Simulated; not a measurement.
## Relaxing gallium (omega (AlB2-type))

All numbers below come from DFT, PBEsol, plane waves (420 eV) with PAW, scalar-relativistic. (PAW data from PBE, frozen cores regenerated.)

k-point mesh 8×8×11, Fermi-Dirac smearing 0.1 eV, no spin polarisation. Cell and atoms relax.

Starting structure:

```yaml
crystal:
  lattice:
    - [4.8020307411, 0.0, 0.0]
    - [-2.4010153706, 4.1586806116, 0.0]
    - [0.0, 0.0, 2.9436448443]
  atoms:
    - { symbol: Ga, position: [0.0, 0.0, 0.0] }
    - { symbol: Ga, position: [0.3333333333, 0.6666666667, 0.5] }
    - { symbol: Ga, position: [0.6666666667, 0.3333333333, 0.5] }
hamiltonian:
  xc: pbesol
  pseudopotentials:
    kind: paw
    paw:
      Ga: "pseudopotentials/Ga.paw"
basis:
  ecutwfc: 420
  fft_grid_basis: typed
kpoints:
  mp_grid: { grid: [8, 8, 11], shift: [0, 0, 0] }
magnetization:
  spin_polarized: false
scf:
  occupations: { method: fermi_dirac, width: 0.1 }
relax:
  max_steps: 60
  f_tol: 0.01
  cell: {}
```

What cell does the relaxation end in?

P6/mmm with a = 4.608 Å, c = 2.947 Å (c/a = 0.640); 18.06 Å³ per atom against 19.59 at the start (-7.8 %).

How much energy does the relaxation gain?

22.9 meV per atom.

Path of the relaxation (the plane waves are chosen anew near the end, which can shift the energy a little):

| step | E − E(final) (meV/atom) | V (Å³/atom) | P (GPa) | max force (eV/Å) |
| --- | --- | --- | --- | --- |
| 0 | 22.85 | 19.595 | -3.98 | 0.000 |
| 1 | 0.92 | 17.988 | 0.05 | 0.000 |
| 2 | 0.80 | 18.010 | -0.01 | 0.000 |
| 3 | 0.65 | 18.009 | 0.00 | 0.000 |
| 4 | -0.14 | 17.982 | 0.31 | 0.000 |
| 5 | -0.23 | 18.054 | -0.04 | 0.000 |
| 6 | -0.40 | 18.061 | 0.00 | 0.000 |
| 7 | 0.00 | 18.061 | 0.00 | 0.000 |

Time and hardware: the PBEsol relaxation behind this (3 atoms in its input) took 29 s of wall time on 2 threads of AMD EPYC 7R43 (Zen 3). Command: `dft run input.yaml --threads 2 --pin off --max-ram 5120MiB --backend cpu --events-out ev --progress --plain --runs-dir out`. The host was shared, so the time is rough. The program was a development build.
